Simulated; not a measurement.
Theory: DFT PBE, scalar-relativistic, plane waves, PAW. Settings: cutoff 420 eV, Γ-centred meshes spaced at most about 0.3 Å⁻¹, and about 0.25 Å⁻¹ or finer for metals (2π included), Gaussian smearing. No spin polarisation.

All energies are static (0 K, no zero-point motion).

Question: Order these relaxed structures of Al4Ni by energy, lowest first, with the energy over the lowest of them.
A. Space group I4/m (No. 87), tetragonal, a = 6.160 Å, c = 3.868 Å. Al has 9 Al at 2.68–2.84 Å and 3 Ni at 2.73–2.74 Å; around Ni lie 12 Al at 2.73–2.74 Å.
B. Space group P6/mmm (No. 191), hexagonal, a = 4.336 Å, c = 5.398 Å. Al has 3 Al at 2.50 Å, 2 Al at 2.68–2.72 Å and 3 Ni at 2.85 Å; Ni has 12 Al at 2.85 Å.
C. Space group P-6m2 (No. 187), hexagonal, a = 2.820 Å, c = 21.738 Å. Al on a site of symmetry 3m has 3 Ni at 2.46 Å and 9 Al at 2.82–2.86 Å; Al on a second site of symmetry 3m has 12 Al at 2.82–2.90 Å; Al on a site of symmetry -6m2 has 6 Ni at 2.49 Å and 6 Al at 2.82 Å; Ni is surrounded by 6 Al at 2.46–2.49 Å and 6 Ni at 2.82 Å; 2 more sites not described.

Answer: A (0 meV/atom), C (15 meV/atom), B (382 meV/atom). Counting all near atoms (those within 1.25 times the shortest distance at each site; a plus sign parts nearer from farther groups; a slash parts the counts of unlike sites): A has Al 12, Ni 12; C has Al 12/3+9/6+6, Ni 6+6; B has Al 8, Ni 12. All come from invented guesses. The lowest form computed isn't among them: it has space group P4/nmm (No. 129), 15.8 Å³/atom and lies 70 meV/atom below the best shown.

The k mesh leaves some 4 meV/atom of noise in the energy of each metallic cell. Cells relaxed within their symmetry can be saddle points. Some structure types and database cells were kept out of the candidates from the start, so a known form may be missing.
